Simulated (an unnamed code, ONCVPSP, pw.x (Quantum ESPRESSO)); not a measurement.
Equation-of-state test of one ONCV potential (manganese)

| Quantity | Value |
| --- | --- |
| Element | Mn (Z = 25) |
| Generator | ONCVPSP 4.0.1.1 (patched build) |
| Type | optimised norm-conserving Vanderbilt (ONCV) |
| Functional | PBE |
| Relativity | scalar-relativistic |
| Frozen core | [Ne] |
| Valence charge | 15 |
| Reference configuration | 3s2 3p6 3d5 4s2 |
| Partial waves | 3s+4s: rc 1.35 bohr, ncon 4, nbas 8, qcut 11.9 1/bohr, 2 projectors; 3p: rc 1.30 bohr, ncon 5, nbas 8, qcut 8.5 1/bohr, 2 projectors, debl 2.9 Ha; 3d: rc 1.35 bohr, ncon 5, nbas 9, qcut 13 1/bohr, 1 projector |
| Local potential | polynomial inside 1.20 bohr (lpopt 5, dvloc0 0 Ha) |
| Core correction | polynomial model core, fcfact 0.55 |

Atomic tests: cutoffs needed: 62 Ha and 70 Ha (the cutoffs (Ha) at which the residual kinetic energy of the hardest occupied pseudo-wave falls to 1 and 0.1 mHa per electron); ghost test: ghosts flagged at negative energy: s at -714.0 eV; no localised positive-energy state flagged; a true bound ghost makes a file unfit for plane-wave use; largest excitation error: -104 meV (all-electron minus pseudo) for 3s1 3p6 3d5 4s2, out of 4 test configurations.

Crystal test: bcc Mn in pw.x 7.5, no spin, 16³ k-points, Fermi–Dirac smearing 0.01 Ry, cutoffs 165/660 Ry. The reference is all-electron LAPW (unnamed code) with the same functional, mesh and smearing; V0 and B0 come from Birch–Murnaghan fits to the pressures at five volumes. Errors are pseudo minus all-electron; Δ is the rms difference of the E(V) curves that follow from these fits, minima aligned, over ±6 % about the mean V0. Mesh and smearing are coarse, so the numbers serve the comparison and aren't converged zero-temperature values; the lattice is a test structure that the element need not adopt. Spin polarisation and strong correlation are left out, which matters for this element.

All-electron: a0 = 2.787 Å (V0 = 10.82 Å³/atom), B0 = 273.1 GPa.

Question: How far does the potential miss the all-electron equation of state?

Answer: mean pressure error (GPa): +58.01. The pressure does not cross zero within the volumes sampled, so no fit is given. This is a poor potential for the solid. Note: ghosts flagged at negative energy: s at -714.0 eV; no localised positive-energy state flagged. A true bound ghost makes a file unfit for plane-wave use.

| V (Å³/atom) | P all-electron (GPa) | P pseudo (GPa) |
| --- | --- | --- |
| 10.270 | 16.05 | 81.63 |
| 10.540 | 7.62 | 69.21 |
| 10.810 | 0.27 | 57.99 |
| 11.080 | -6.15 | 47.98 |
| 11.351 | -11.73 | 39.29 |

Input at the middle volume:

```
&control
  calculation='scf', prefix='x', pseudo_dir='./', outdir='./tmp', tstress=.true., disk_io='none'
/
&system
  ibrav=0, nat=1, ntyp=1, ecutwfc=165, ecutrho=660, nbnd=15,
  occupations='smearing', smearing='fd', degauss=0.01
/
&electrons
  conv_thr=1e-09, mixing_beta=0.4, electron_maxstep=70
/
ATOMIC_SPECIES
Mn 1.0 Mn.UPF
CELL_PARAMETERS angstrom
  -1.39290629 1.39290629 1.39290629
  1.39290629 -1.39290629 1.39290629
  1.39290629 1.39290629 -1.39290629
ATOMIC_POSITIONS crystal
Mn 0.0000 0.0000 0.0000
K_POINTS automatic
16 16 16 0 0 0
```

```bash
pw.x < Mn.scf.in > Mn.scf.out
```

Lines of the output:

```
Message from routine setup:
     using ibrav=0 with symmetry is DISCOURAGED, use correct ibrav instead
     lattice parameter (alat)  =       4.5591  a.u.
     unit-cell volume          =      72.9495 (a.u.)^3
     number of electrons       =        15.00
     number of Kohn-Sham states=           15
     kinetic-energy cutoff     =     165.0000  Ry
     charge density cutoff     =     660.0000  Ry
     scf convergence threshold =      1.0E-09
     Exchange-correlation= PBE
     number of k points=   145  Fermi-Dirac smearing, width (Ry)=  0.0100
     iteration #  1     ecut=   165.00 Ry     beta= 0.40
     total energy              =    -326.64680582 Ry
     estimated scf accuracy    <       6.55250223 Ry
     iteration #  2     ecut=   165.00 Ry     beta= 0.40
     total energy              =    -325.83021091 Ry
     estimated scf accuracy    <       1.80367228 Ry
     iteration #  3     ecut=   165.00 Ry     beta= 0.40
     total energy              =    -325.67866414 Ry
     estimated scf accuracy    <       0.24000048 Ry
     iteration #  4     ecut=   165.00 Ry     beta= 0.40
     total energy              =    -325.69101017 Ry
     estimated scf accuracy    <       0.00447125 Ry
     iteration #  5     ecut=   165.00 Ry     beta= 0.40
     total energy              =    -325.69116724 Ry
     estimated scf accuracy    <       0.00030586 Ry
     iteration #  6     ecut=   165.00 Ry     beta= 0.40
     total energy              =    -325.69119311 Ry
     estimated scf accuracy    <       0.00001225 Ry
     iteration #  7     ecut=   165.00 Ry     beta= 0.40
     total energy              =    -325.69119677 Ry
     estimated scf accuracy    <       0.00000211 Ry
     iteration #  8     ecut=   165.00 Ry     beta= 0.40
     total energy              =    -325.69119691 Ry
     estimated scf accuracy    <       0.00000016 Ry
     iteration #  9     ecut=   165.00 Ry     beta= 0.40
     total energy              =    -325.69119693 Ry
     estimated scf accuracy    <          4.8E-09 Ry
     iteration # 10     ecut=   165.00 Ry     beta= 0.40
     the Fermi energy is    21.2623 ev
!    total energy              =    -325.69119694 Ry
     estimated scf accuracy    <          8.2E-11 Ry
     smearing contrib. (-TS)   =      -0.00534324 Ry
     The total energy is F=E-TS. E is the sum of the following terms:
     one-electron contribution =    -179.22460363 Ry
     hartree contribution      =      57.39077215 Ry
     xc contribution           =     -48.31217377 Ry
     ewald contribution        =    -155.53984845 Ry
     convergence has been achieved in  10 iterations
          total   stress  (Ry/bohr**3)                   (kbar)     P=      579.91
     Message from routine punch:
     Nothing written, as per user request (disk_io='none')
```

The run at the middle volume (145 k-points, 10 iterations) took about 62 s on one core of a shared host (Neoverse-V2, 96 threads, 742 GiB, load 43).
